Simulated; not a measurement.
Molecular dynamics on a 2×2×2 supercell (32 atoms) of Na3P (BiF3 type), relaxed with r2SCAN. Forces come from PBE in a PAW code: a Langevin thermostat at fixed volume, 800 K, steps of 1.5 fs. Classical nuclei, no spin polarisation; a few dozen steps show the first response, not equilibrium. The structure comes from a prototype and may be hypothetical.

```yaml
crystal:
  lattice:
    - [0.0, 6.9162438618, 6.9162438618]
    - [6.9162438618, 0.0, 6.9162438618]
    - [6.9162438618, 6.9162438618, 0.0]
  atoms:
    - { symbol: Na, position: [0.125, 0.125, 0.125] }
    - { symbol: Na, position: [0.375, 0.375, 0.375] }
    - { symbol: Na, position: [0.25, 0.25, 0.25] }
    - { symbol: P, position: [0.0, 0.0, 0.0] }
    - { symbol: Na, position: [0.125, 0.125, 0.625] }
    - { symbol: Na, position: [0.375, 0.375, 0.875] }
    - { symbol: Na, position: [0.25, 0.25, 0.75] }
    - { symbol: P, position: [0.0, 0.0, 0.5] }
    - { symbol: Na, position: [0.125, 0.625, 0.125] }
    - { symbol: Na, position: [0.375, 0.875, 0.375] }
    - { symbol: Na, position: [0.25, 0.75, 0.25] }
    - { symbol: P, position: [0.0, 0.5, 0.0] }
    - { symbol: Na, position: [0.125, 0.625, 0.625] }
    - { symbol: Na, position: [0.375, 0.875, 0.875] }
    - { symbol: Na, position: [0.25, 0.75, 0.75] }
    - { symbol: P, position: [0.0, 0.5, 0.5] }
    - { symbol: Na, position: [0.625, 0.125, 0.125] }
    - { symbol: Na, position: [0.875, 0.375, 0.375] }
    - { symbol: Na, position: [0.75, 0.25, 0.25] }
    - { symbol: P, position: [0.5, 0.0, 0.0] }
    - { symbol: Na, position: [0.625, 0.125, 0.625] }
    - { symbol: Na, position: [0.875, 0.375, 0.875] }
    - { symbol: Na, position: [0.75, 0.25, 0.75] }
    - { symbol: P, position: [0.5, 0.0, 0.5] }
    - { symbol: Na, position: [0.625, 0.625, 0.125] }
    - { symbol: Na, position: [0.875, 0.875, 0.375] }
    - { symbol: Na, position: [0.75, 0.75, 0.25] }
    - { symbol: P, position: [0.5, 0.5, 0.0] }
    - { symbol: Na, position: [0.625, 0.625, 0.625] }
    - { symbol: Na, position: [0.875, 0.875, 0.875] }
    - { symbol: Na, position: [0.75, 0.75, 0.75] }
    - { symbol: P, position: [0.5, 0.5, 0.5] }
kpoints:
  mp_grid: { grid: [2, 2, 2] }
hamiltonian:
  xc: pbe
scf:
  occupations: { method: fermi_dirac, width: 0.069 }
md:
  ensemble: nvt_langevin
  temperature: 800
  timestep: 1.5
  n_steps: 20
  initial_velocities: maxwell_boltzmann
  seed: 9883
```

Command: `dft run input.yaml --threads 4 --pin off --max-ram 3686MiB --backend cpu --events-out ev --progress --plain --runs-dir out`. Wall time 5.7 min on 4 threads of Intel(R) Xeon(R) Processor @ 2.50GHz (Skylake/Cascade Lake), on a shared host; peak host memory 2.8 GiB.

Question: How do temperature and energy develop?

Answer: The temperature starts at 775 K, is lowest at step 16 (678 K, 24 fs) and ends at 703 K. By the last step the atoms have moved 0.25 Å in the root mean square, the drift of the whole cell taken out, 0.44 Å at most.
```tsv
step	t (fs)	T (K)	free energy F from step 0 (meV/atom)	kinetic energy (meV/atom)	largest force (eV/Å)
0	0	775	0.0	100.2	0.00
1	1.5	770	0.2	99.5	0.06
2	3	752	0.7	97.3	0.12
3	4.5	740	1.5	95.6	0.18
4	6	782	2.6	101.1	0.24
5	7.5	774	4.0	100.1	0.30
6	9	810	5.7	104.6	0.35
7	10.5	860	7.7	111.1	0.40
8	12	838	10.1	108.3	0.45
9	13.5	801	12.6	103.5	0.51
10	15	835	15.5	108.0	0.57
11	16.5	847	18.7	109.5	0.63
12	18	807	22.1	104.3	0.69
13	19.5	743	25.6	96.0	0.75
14	21	743	29.2	96.1	0.81
15	22.5	755	33.0	97.6	0.87
16	24	678	36.9	87.7	0.92
17	25.5	703	40.7	90.8	0.97
18	27	731	44.7	94.4	1.01
19	28.5	732	48.8	94.6	1.06
20	30	703	52.8	90.8	1.10
```

Positions (Å) and forces (eV/Å) at step 20:
```
Na   1.926   1.708   1.533    -0.660  -0.445   0.408
Na   5.203   5.263   5.313    -0.325  -0.441  -0.378
Na   3.222   3.122   3.370     0.290   0.320   0.226
P   -0.265  -0.240   0.186     0.775   0.641  -0.440
Na   4.938   5.208   1.822     0.363  -0.190   0.148
Na   8.789   8.586   5.302    -0.764   0.524   0.070
Na   7.023   7.089   3.395    -0.162   0.127  -0.411
P    3.431   3.376  -0.077    -0.123  -0.118  -0.056
Na   5.371   1.865   5.193    -0.182   0.020  -0.027
Na   8.800   5.227   8.480    -0.227   0.181   0.360
Na   7.344   3.388   6.798    -0.274   0.013   0.032
P    3.386   0.164   3.621     0.192  -0.443  -0.532
Na   8.258   5.334   5.071     0.587  -0.188  -0.044
Na  12.174   8.705   8.538    -0.101  -0.105   0.170
Na  10.356   7.030   6.559     0.138   0.202   0.656
P    6.953   3.511   3.344    -0.250  -0.443   0.486
Na   1.715   5.114   5.060     0.238   0.148   0.370
Na   5.256   8.567   8.505     0.055   0.512   0.675
Na   3.697   7.190   6.839    -0.175  -0.728   0.107
P    0.101   3.510   3.524    -0.211  -0.376  -0.291
Na   5.196   8.600   5.177     0.329   0.244  -0.357
Na   8.601  11.953   8.663     0.246   0.451  -0.213
Na   6.917  10.399   6.836    -0.037   0.158   0.039
P    3.468   6.948   3.467    -0.038  -0.008   0.198
Na   5.311   5.016   8.586    -0.161   0.078   0.136
Na   8.676   8.265  12.095    -0.211   0.502  -0.035
Na   6.970   6.994  10.280    -0.198  -0.305  -0.152
P    3.452   3.382   6.990     0.140   0.259  -0.260
Na   8.805   8.788   8.738    -0.146  -0.290  -0.059
Na  11.839  12.230  12.335     0.600  -0.328  -0.599
Na  10.489  10.401  10.529    -0.165   0.011   0.061
P    6.799   6.898   7.020     0.458   0.016  -0.289
```
